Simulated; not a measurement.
Computed with DFT PBE, scalar-relativistic, plane waves, PAW. Settings: cutoff 420 eV, Γ-centred meshes spaced at most about 0.3 Å⁻¹, and about 0.25 Å⁻¹ or finer for metals (2π included), Gaussian smearing. Cells run with spin keep no moment; the others have no spin polarisation.

Each guess is relaxed in cell and atoms at zero pressure, on a coarse mesh first where it starts far from rest and then on a converged one. The steps can't lower the symmetry of the start, but it can rise. Energies are static (0 K, no zero-point motion).

Two unrelaxed guesses for Be₂SO₃:

A.

Space group P6/mmm (No. 191). a = 5.149 Å, b = 5.149 Å, c = 2.887 Å, α = 90.00°, β = 90.00°, γ = 120.00°
```json
{"atom": "Be", "site": "2d", "symmetry": "-6m2", "x": "0.3333", "y": "0.6667", "z": "0.5000"}
{"atom": "S", "site": "1b", "symmetry": "6/mmm", "x": "0.0000", "y": "0.0000", "z": "0.5000"}
{"atom": "O", "site": "3f", "symmetry": "mmm", "x": "0.0000", "y": "0.5000", "z": "0.0000"}
```

B.

Space group P6/mmm (No. 191). a = 4.135 Å, b = 4.135 Å, c = 4.355 Å, α = 90.00°, β = 90.00°, γ = 120.00°
| atom | site | symmetry | x | y | z |
| --- | --- | --- | --- | --- | --- |
| Be | 2d | -6m2 | 0.3333 | 0.6667 | 0.5000 |
| S | 1b | 6/mmm | 0.0000 | 0.0000 | 0.5000 |
| O | 3g | mmm | 0.5000 | 0.0000 | 0.5000 |

Problem. Do they relax into the same structure? If not, which is lower?

Solution. No. B ends lower, by 0.46 eV/atom. A: P6/mmm at 11.0 Å³/atom → P6/mmm at 8.3 Å³/atom; B: P6/mmm at 10.7 Å³/atom → P6/mmm at 12.2 Å³/atom. Counting O or S atoms around Be (for each partner element, those within 1.25 times its shortest distance or 1.15 times the sum of covalent radii, where it is the nearest in units of that sum or under 1.3), the end of A has Be 6 and the end of B has Be 3. The end of A holds S–S chains (shortest 2.32 Å); in the end of B the shortest S–S distance is 3.18 Å. End of A. Conventional cell: a = 4.990 Å, c = 2.321 Å. Be is surrounded by 6 O at 1.85 Å; around S lie 2 S at 2.32 Å; O has 4 Be at 1.85 Å. End of B. Conventional cell: a = 5.147 Å, c = 3.182 Å. Be has 3 O at 1.49 Å, 3 Be at 2.97 Å and 3 S at 2.97 Å; around S lie 6 O at 2.57 Å, 6 Be at 2.97 Å and 2 S at 3.18 Å (long against covalent radii, as for large ions); O is surrounded by 2 Be at 1.49 Å, 4 O at 2.57 Å and 2 S at 2.57 Å.

Ends held by symmetry can be saddle points. No dispersion correction is applied, so the spacing and binding between layers, chains or molecules are poorly described (P6/mmm at 12.2 Å³/atom), and this can change margins and order among such cells.
